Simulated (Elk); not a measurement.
**Band table of Sb (fcc type), speed of light × 0.8**

```xyz
1
Lattice="0.0000 2.4101 2.4101 2.4101 0.0000 2.4101 2.4101 2.4101 0.0000" Properties=species:S:1:pos:R:3 pbc="T T T"
Sb    0.0000    0.0000    0.0000
```

This is a prototype cell at a chosen volume, and whether it is the ground state is a separate question.

Level of theory: DFT with PBE, with spin–orbit coupling, in Elk 11.2.3 (with local patches); a Γ-centred 14×14×14 k mesh, Fermi–Dirac smearing of 0.082 eV, R·Kmax = 7.5, lmax = 8, sphere radii Sb 2.60 bohr, no spin polarisation. all-electron APW+lo with Dirac cores.

This run: fcc, speed of light scaled by 0.8.

The speed of light is scaled for the sake of the experiment; factors under 1 make relativity stronger than in nature.

Elk adds spin–orbit coupling in a second variation, which leaves splittings of heavy p states low (gaps of thallium halides came out 0.2 eV above those of Dirac's equation). Elk's basis wasn't converged run by run.

Path points, in fractions of the reciprocal vectors: Γ (0.000, 0.000, 0.000), X (0.500, 0.000, 0.500), U (0.625, 0.250, 0.625), K (0.375, 0.375, 0.750), L (0.500, 0.500, 0.500), W (0.500, 0.250, 0.750). The distance column jumps between branches of the path. Levels in eV from the Fermi level; bands 11 to 22, counted from the lowest band of the run. The gap is zero.

```
# k(1/Å) point b11 b12 b13 b14 b15 b16 b17 b18 b19 b20 b21 b22
0.000 Γ -13.05 -13.05 3.76 3.76 5.59 5.59 5.59 5.59 10.51 10.51 10.51 10.51
0.186 - -12.92 -12.92 3.33 3.33 4.93 4.93 5.07 5.07 9.07 9.07 11.10 11.10
0.372 - -12.54 -12.54 2.31 2.31 3.63 3.63 4.01 4.01 7.77 7.77 10.04 10.04
0.559 - -11.91 -11.91 0.96 0.96 2.33 2.33 2.93 2.93 6.71 6.71 7.82 7.82
0.745 - -11.06 -11.06 -0.66 -0.66 1.31 1.31 2.02 2.02 5.90 5.90 6.12 6.12
0.931 - -10.01 -10.01 -2.39 -2.39 0.58 0.58 1.33 1.33 4.98 4.98 5.33 5.33
1.117 - -8.92 -8.92 -3.96 -3.96 0.15 0.15 0.91 0.91 4.34 4.34 4.99 4.99
1.303 X -8.33 -8.33 -4.72 -4.72 0.01 0.01 0.77 0.77 4.13 4.13 4.88 4.88
1.457 - -8.31 -8.31 -4.63 -4.63 -0.50 -0.50 0.59 0.59 4.44 4.44 5.65 5.65
1.611 - -8.29 -8.29 -4.35 -4.35 -1.73 -1.73 0.78 0.78 4.75 4.75 7.63 7.63
1.764 U -8.37 -8.37 -3.91 -3.91 -2.76 -2.76 1.19 1.19 5.16 5.16 10.04 10.04
2.563 K -8.37 -8.37 -3.91 -3.91 -2.76 -2.76 1.19 1.19 5.16 5.16 10.04 10.04
2.735 - -8.77 -8.77 -3.56 -3.56 -2.92 -2.92 1.85 1.85 5.81 5.81 12.87 12.87
2.908 - -9.54 -9.54 -3.24 -3.24 -2.03 -2.03 2.65 2.65 6.66 6.66 12.68 12.68
3.081 - -10.47 -10.47 -2.39 -2.39 -0.87 -0.87 3.51 3.51 7.71 7.71 11.51 11.51
3.254 - -11.35 -11.35 -1.14 -1.14 0.48 0.48 4.29 4.29 8.97 8.97 10.48 10.48
3.427 - -12.07 -12.07 0.39 0.39 1.95 1.95 4.84 4.84 9.69 9.69 10.38 10.38
3.599 - -12.61 -12.61 2.02 2.02 3.46 3.46 5.15 5.15 9.29 9.29 10.89 10.89
3.772 - -12.94 -12.94 3.32 3.32 4.83 4.83 5.41 5.41 9.52 9.52 10.63 10.63
3.945 Γ -13.05 -13.05 3.76 3.76 5.59 5.59 5.59 5.59 10.51 10.51 10.51 10.51
4.133 - -12.92 -12.92 3.19 3.19 4.77 4.77 5.41 5.41 9.39 9.39 10.83 10.83
4.321 - -12.53 -12.53 1.28 1.28 4.01 4.01 5.01 5.01 8.64 8.64 11.33 11.33
4.510 - -11.90 -11.90 -1.01 -1.01 3.54 3.54 4.59 4.59 8.19 8.19 10.89 10.89
4.698 - -11.07 -11.07 -3.13 -3.13 3.18 3.18 4.24 4.24 7.96 7.96 10.16 10.16
4.886 - -10.18 -10.18 -4.81 -4.81 2.96 2.96 4.02 4.02 7.89 7.89 9.66 9.66
5.074 L -9.71 -9.71 -5.56 -5.56 2.88 2.88 3.95 3.95 7.88 7.88 9.49 9.49
5.228 - -9.64 -9.64 -5.46 -5.46 2.35 2.35 3.46 3.46 8.43 8.43 8.47 8.47
5.381 - -9.42 -9.42 -5.19 -5.19 1.02 1.02 2.60 2.60 7.77 7.77 9.07 9.07
5.535 - -9.10 -9.10 -4.75 -4.75 -0.45 -0.45 1.52 1.52 7.75 7.75 9.53 9.53
5.688 - -8.69 -8.69 -4.17 -4.17 -1.72 -1.72 0.34 0.34 8.15 8.15 10.07 10.07
5.842 - -8.33 -8.33 -3.55 -3.55 -2.57 -2.57 -0.72 -0.72 8.77 8.77 10.71 10.71
5.996 W -8.17 -8.17 -3.34 -3.34 -2.70 -2.70 -1.28 -1.28 9.18 9.18 11.15 11.15
6.159 - -8.19 -8.19 -3.80 -3.80 -2.09 -2.09 -1.08 -1.08 7.98 7.98 9.00 9.00
6.322 - -8.25 -8.25 -4.30 -4.30 -1.19 -1.19 -0.50 -0.50 6.22 6.22 7.06 7.06
6.484 - -8.31 -8.31 -4.62 -4.62 -0.37 -0.37 0.30 0.30 4.77 4.77 5.54 5.54
6.647 X -8.33 -8.33 -4.72 -4.72 0.01 0.01 0.77 0.77 4.13 4.13 4.88 4.88
```

Run time: the Elk run behind this needed 53 s of wall time on one thread of Arm Neoverse V1. The command was `OMP_NUM_THREADS=1 elk`. The host was shared with other jobs, which can slow a run.
